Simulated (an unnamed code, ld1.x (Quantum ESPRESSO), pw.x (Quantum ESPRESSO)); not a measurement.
## From atom to crystal: ultrasoft potential for tungsten

```
Element                 : W (Z = 74)
Generator               : ld1.x (Quantum ESPRESSO) 7.5
Type                    : ultrasoft
Functional              : PBE
Relativity              : scalar-relativistic
Frozen core             : [Xe] 4f14
Valence charge          : 6
Reference configuration : 5d4 6s2 6p0
Partial waves           : 6s (bound): rcut 2.35, rcutus 3.05 bohr; 6s channel at 0.35 Ry: rcut 2.35, rcutus 3.05 bohr; 6p (bound, empty): rcut 2.30, rcutus 3.05 bohr; 6p channel at 0.3 Ry: rcut 2.30, rcutus 3.05 bohr; 5d (bound): rcut 1.35, rcutus 1.70 bohr; 5d channel at 1.05 Ry: rcut 1.35, rcutus 1.70 bohr
Local potential         : all-electron potential smoothed inside 2.50 bohr (lloc = -1)
Core correction         : Bessel-smoothed model core inside 1.45 bohr
Augmentation charge     : built from norm-conserving waves at rcut, not smoothed further
```

Atomic tests: cutoffs needed: 35 Ry and 45 Ry (the cutoffs (Ry, on a coarse ladder) from which the occupation-weighted sum of valence levels, in a spherical-Bessel basis at the reference potential, stays within 10 and 1 mRy of its value at 400 Ry); ghost test: no extra level below or beside the all-electron valence levels (s, p, d, f tested) (spherical-Bessel basis up to 400 Ry, 20 bohr box); configuration tests: test run stopped at test 4 of 7 (negative rho).

Crystal test: bcc W in pw.x 7.5, no spin, 14³ k-points, Fermi–Dirac smearing 0.01 Ry, cutoffs 55/600 Ry. The reference is all-electron LAPW (unnamed code) with the same functional, mesh and smearing; V0 and B0 come from Birch–Murnaghan fits to the pressures at five volumes. Errors are pseudo minus all-electron; Δ is the rms difference of the E(V) curves that follow from these fits, minima aligned, over ±6 % about the mean V0. Mesh and smearing are coarse, so the numbers serve the comparison and aren't converged zero-temperature values; the lattice is a test structure that the element need not adopt.

```json
{"V (Å³/atom)": "15.323", "P all-electron (GPa)": "17.51", "P pseudo (GPa)": "19.93"}
{"V (Å³/atom)": "15.727", "P all-electron (GPa)": "8.35", "P pseudo (GPa)": "10.35"}
{"V (Å³/atom)": "16.130", "P all-electron (GPa)": "0.30", "P pseudo (GPa)": "1.93"}
{"V (Å³/atom)": "16.533", "P all-electron (GPa)": "-6.79", "P pseudo (GPa)": "-5.46"}
{"V (Å³/atom)": "16.936", "P all-electron (GPa)": "-13.02", "P pseudo (GPa)": "-11.95"}
```

All-electron: a0 = 3.184 Å (V0 = 16.15 Å³/atom), B0 = 300.6 GPa.

Pseudopotential: mean pressure error (GPa): +1.69; a0 (Å): 3.190; a0 error (%): +0.17; B0 error (%): +2.1; Δ (meV/atom): 5.8. The largest radius (3.05 bohr) exceeds half the bond length (2.60 bohr), so the spheres overlap, which is one possible source of error among others. Atomic configuration tests: test run stopped at test 4 of 7 (negative rho). The logarithmic derivative shows an extra or strongly shifted pseudo pole above the reference energy (s near 1.58 Ry).

Question: At the middle volume, how do free energy and pressure move when the wave cutoff is lowered (ecutrho held at 600 Ry)?

Answer:

```json
{"cutoff (Ry)": "25", "shift of F (meV/atom)": "+668.4", "shift of P (GPa)": "-28.68"}
{"cutoff (Ry)": "33", "shift of F (meV/atom)": "+49.1", "shift of P (GPa)": "-3.75"}
{"cutoff (Ry)": "44", "shift of F (meV/atom)": "+5.0", "shift of P (GPa)": "+0.24"}
```

The run at the middle volume (104 k-points, 8 iterations) took about 11 s on one core of a shared host (Neoverse-V2, 96 threads, 742 GiB, load 58).
